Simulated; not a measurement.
Trial structure of Ti3SiN4, not yet relaxed:

```
Ti Si N
1.0
     3.27254    0.00000    0.00000
     0.00000    3.27254    0.00000
     0.00000    0.00000    9.25615
Ti Si N
3 1 4
Direct
  0.00000 0.00000 0.00000
  0.50000 0.50000 0.25000
  0.50000 0.50000 0.75000
  0.00000 0.00000 0.50000
  0.00000 0.00000 0.25000
  0.50000 0.50000 0.50000
  0.00000 0.00000 0.75000
  0.50000 0.50000 0.00000
```

Theory: DFT PBE, scalar-relativistic, plane waves, PAW. Cutoff 420 eV; k points 6×6×2 on the computed 8-atom cell (Γ-centred); Gaussian smearing, width 0.10 eV; collinear spin from starting moments 1.0 1.0 1.0 0.0 0.0 0.0 0.0 0.0 μB.

Formation energies are uncorrected and refer to the elements' standard structures at the same level (N₂ as a molecule).

**Question.** How far from equilibrium is it?

**Answer.** The pressure is -36.4 GPa (the mean over three directions, positive in compression), the largest force is 0.79 eV/Å, and the energy is −0.73 eV/atom against the elements. The shortest distance is 2.31 Å.

**Question.** How much does it gain on relaxing, and where does it end?

**Answer.** Relaxing gains about 0.50 eV/atom (the start's value is from the coarse mesh, so the gain is rough) in 15 ionic steps and ends at −1.23 eV/atom on the finer mesh. The symmetry stays P4/mmm (No. 123). The volume per atom shrinks by 25.1 %, from 12.4 to 9.3 Å³. The shortest distance goes from 2.31 Å (Si–N and Ti–N) to 1.87 Å (Si–N). Conventional cell: a = 2.973 Å, c = 8.401 Å. Around Ti on a site of symmetry 4/mmm lie 4 N at 2.10 Å, 2 N at 2.33 Å and 12 Ti at 2.90–2.97 Å; around Si lie 2 N at 1.87 Å and 4 N at 2.10 Å; around N on a site of symmetry 4mm lie 1 Si at 1.87 Å, 4 Ti at 2.13 Å and 1 Ti at 2.33 Å; 3 more sites not described.

The last run used a 12×12×6 mesh (in the run's order of axes) for its 8-atom cell and Gaussian smearing of 0.10 eV. The relaxation can't lower the symmetry of the start. A structure relaxed within its symmetry needn't be a true minimum. Another cell of Ti3SiN4 relaxed alike, in Pmm2, lies 31 meV/atom lower, so this cell isn't the stable form at this level.

Wall time of the runs with 8 atoms in the input, where recorded: PBE single point, 9.8 s; PBE cell relaxation (3 runs), 56 s to 2.2 min each. They ran on one thread of Intel Xeon 6975P-C (Granite Rapids). Launch command: `dft run input.yaml --threads 1 --pin off --max-ram 2560MiB --backend cpu --events-out ev --progress --plain --runs-dir out`. The times give a sense of scale, and aren't a controlled comparison. The hosts were shared with other jobs. The program was a development build.
